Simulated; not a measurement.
Level of theory: DFT PBE, scalar-relativistic, plane waves, PAW. All cells share a 420 eV cutoff and Γ-centred k meshes spaced about 0.3 Å⁻¹ or finer (0.25 for metals, 2π included). No spin polarisation.

Temperature and zero-point effects are left out.

Compare these two cells of Ge3Cl2, each relaxed at this level.

A.

```
Ge Cl
1.0
     4.01191    0.00000    0.00000
    -2.00595    3.47442    0.00000
     0.00000    0.00000   11.90957
Ge Cl
3 2
Direct
  0.66667 0.33333 0.47107
  0.33333 0.66667 0.52893
  0.00000 0.00000 0.00000
  0.33333 0.66667 0.12025
  0.66667 0.33333 0.87975
```

B.

```
Ge Cl
1.0
     2.08269  -11.29382    0.00000
     2.08269   11.29382    0.00000
     0.00000    0.00000    6.23749
Ge Cl
6 4
Direct
  0.33244 0.66756 0.38590
  0.83244 0.16756 0.61410
  0.25000 0.75000 0.11471
  0.75000 0.25000 0.88529
  0.66756 0.33244 0.61410
  0.16756 0.83244 0.38590
  0.41944 0.58056 0.23803
  0.91944 0.08056 0.76197
  0.58056 0.41944 0.76197
  0.08056 0.91944 0.23803
```

Problem. Which would you expect to be lower, and how large is the difference?

Solution. B is lower, by 141 meV/atom. A has space group P-3m1 (No. 164), 33.2 Å³/atom and no gap on its mesh; B has space group Cmme (No. 67), 29.3 Å³/atom and a gap of 0.15 eV. Counting Cl atoms around Ge (those within 1.25 times the shortest such distance or 1.15 times the sum of covalent radii; the shortest distance is added where it is long for a bond; a slash parts the counts of unlike sites), A has Ge 4 from 4.8 Å/6 from 2.7 Å and B has Ge 1/2 from 3.9 Å. A and B both hold Ge–Ge nets. Both come from trial cells of a structure search, whose lowest cell (P-3m1, 30.4 Å³/atom) lies 29 meV/atom below the lower of the two.

Weakly bound directions are ill-defined at this level, which has no dispersion term (P-3m1, Cmme), and this can change margins and order among such cells. Kohn–Sham gaps at this level usually fall short of measured ones. The zero gap of P-3m1 may come from the functional, which often closes small gaps, or the cell may be a true semimetal. Small gaps are read on the mesh alone, and bands can cross between its points. Cells relaxed within their symmetry can be saddle points. Some types were kept out of the candidates beforehand, so the set may lack a known form.

Run times: 3 of the runs behind this (PBE cell relaxation; inputs of 5 to 10 atoms) needed 2.4 to 6.8 min of wall time each, on 1 to 4 threads of Intel Xeon Platinum 8259CL (Skylake/Cascade Lake). Launch command of the longest: `dft run input.yaml --threads 1 --pin off --max-ram 2560MiB --backend cpu --events-out ev --progress --plain --runs-dir out`. The hosts were shared with other jobs. The program was a development build.
